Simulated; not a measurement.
The structure comes from a relaxation in the same program, started in the rocksalt type, and has space group Fm-3m. Whether it is a known phase or the ground state wasn't checked.

An input for VO: DFT, LDA, all-electron LAPW, scalar-relativistic.

```yaml
crystal:
  lattice:
    - [0.0, 2.1227366, 2.1227366]
    - [2.1227366, 0.0, 2.1227366]
    - [2.1227366, 2.1227366, 0.0]
  atoms:
    - { symbol: V, position: [0.0, 0.0, 0.0], spin: 1.5 }
    - { symbol: O, position: [0.5, 0.5, 0.5] }
magnetization:
  spin_polarized: true
kpoints:
  mp_grid: { grid: [13, 13, 13] }
  band_path:
    path:
      - [0.0, 0.0, 0.0]
      - [0.5, 0.0, 0.5]
      - [0.625, 0.25, 0.625]
      - [0.375, 0.375, 0.75]
      - [0.0, 0.0, 0.0]
      - [0.5, 0.5, 0.5]
      - [0.5, 0.25, 0.75]
      - [0.5, 0.0, 0.5]
    npoints: 5
scf:
  occupations: { method: fermi_dirac, width: 0.03 }
hamiltonian:
  xc: lda
  pseudopotentials: { kind: all_electron, lapw: { basis_error: 0.0005 } }
output:
  forces: true
  stress: true
  eigenvalues: true
```

The results part of the log:

```
SCF 1 converged in 10 iterations: F = -27817.037541 eV  dr2 = 1.24e-11
NSCF: frozen V_eff on 36 k-points
SCF converged after 10 iterations
Magnetization: 0.6188 μB (13.8094 up, 13.1906 down)
Absolute magnetization: 0.6188 μB (∫|ρ↑−ρ↓|)
Spin contamination: 0.0009 ħ² per cell (⟨S²⟩ above its minimum at these occupations)
Per-site moments (μB) at R_I (Å): [(0.5413155308837396, 1.1403610765888699), (0.019383025413906463, 0.9823754917798898)]
Free energy (F): -27817.037541 eV
Harris-Foulkes:  -27817.037541 eV  (|F-HF|=2.91e-11)
Internal energy: -27817.028857 eV  (E = F + TS)
E sigma→0 (E₀):  -27817.033199 eV
Entropy (-TS):   -0.008684 eV (-4.342 meV/atom)
Fermi energy:    17.274846 eV
--- Per-component energies (eV) ---
  E_band       = -3980.556224
  E_kinetic    = 28061.225082
  E_xc         = -1403.907646
  E_electrostatic = -54474.346293  (all electrons and nuclei)
  E_smearing   = -0.008684  (= −TS)
  E_closure    = 0.000000  (closes the sum)
  E_atoms      = -27798.755197  (free atoms, spherical and without spin; not in F)
  Σ components = -27817.037541   (vs F -27817.037541, Δ=0.00e0)
  Basis errors (estimates in eV, not in F): energy 1.8e-4 per atom: plane waves 1.6e-4 (9.0e-5 summed), levels above the bands 5.1e-145, relativity 8.8e-9, radial functions 1.7e-5, core shells 4.0e-7; eigenvalues (radial functions only) 4.5e-6; not estimated: angular momenta, meshes, grids; target (lapw.basis_error) 5.0e-4; muffin-tin radii O 0.982 Å, V 1.140 Å
--- Forces (eV/Å), atoms counted from 1 ---
  atom   1  V      0.00000000    -0.00000000     0.00000000
  atom   2  O      0.00000000    -0.00000000    -0.00000000
  max |Σ_I F_I| component: 3.65e-30 eV/Å
--- Stress (GPa, compression-positive) ---
      -25.688423      -0.000000      -0.000000
       -0.000000     -25.688423       0.000000
       -0.000000       0.000000     -25.688423
  P = ⅓ Tr σ = -25.6884 GPa (-256.884 kbar)
--- Band table (eV; the first three rows and the last of 168) ---
  k-point 0 ↑: bands = ["-487.7352", "-480.2149", "-480.2149", "-480.2149", "-47.6284", "-21.6641", "-21.6641", "-21.6641", "-4.7403", "11.8488", "11.8488", "11.8488", "15.5674", "15.5674", "15.5674", "16.5632", "16.5632", "17.9996", "30.3942"]
  k-point 1 ↑: bands = ["-487.7352", "-480.2149", "-480.2149", "-480.2149", "-47.6253", "-21.6878", "-21.6662", "-21.6662", "-4.6680", "11.4628", "11.6510", "11.6510", "15.6544", "15.6723", "15.6723", "16.8051", "16.8051", "18.3398", "30.3220"]
  k-point 2 ↑: bands = ["-487.7352", "-480.2149", "-480.2149", "-480.2149", "-47.6168", "-21.7528", "-21.6721", "-21.6721", "-4.4640", "10.5638", "11.1856", "11.1856", "15.8522", "15.9460", "15.9460", "17.4214", "17.4214", "19.1768", "29.8928"]
  k-point 83 ↓: bands = ["-487.7202", "-480.0409", "-480.0409", "-480.0409", "-46.9989", "-21.3714", "-21.3379", "-21.2574", "-3.5419", "9.3146", "9.6683", "9.7830", "16.5840", "17.1286", "18.3804", "18.6064", "19.3995", "26.5816", "27.3158"]
```

Run time: the run behind this (2 atoms in its input) took 39 s of wall time on one thread (processor not recorded). The program was a development build.
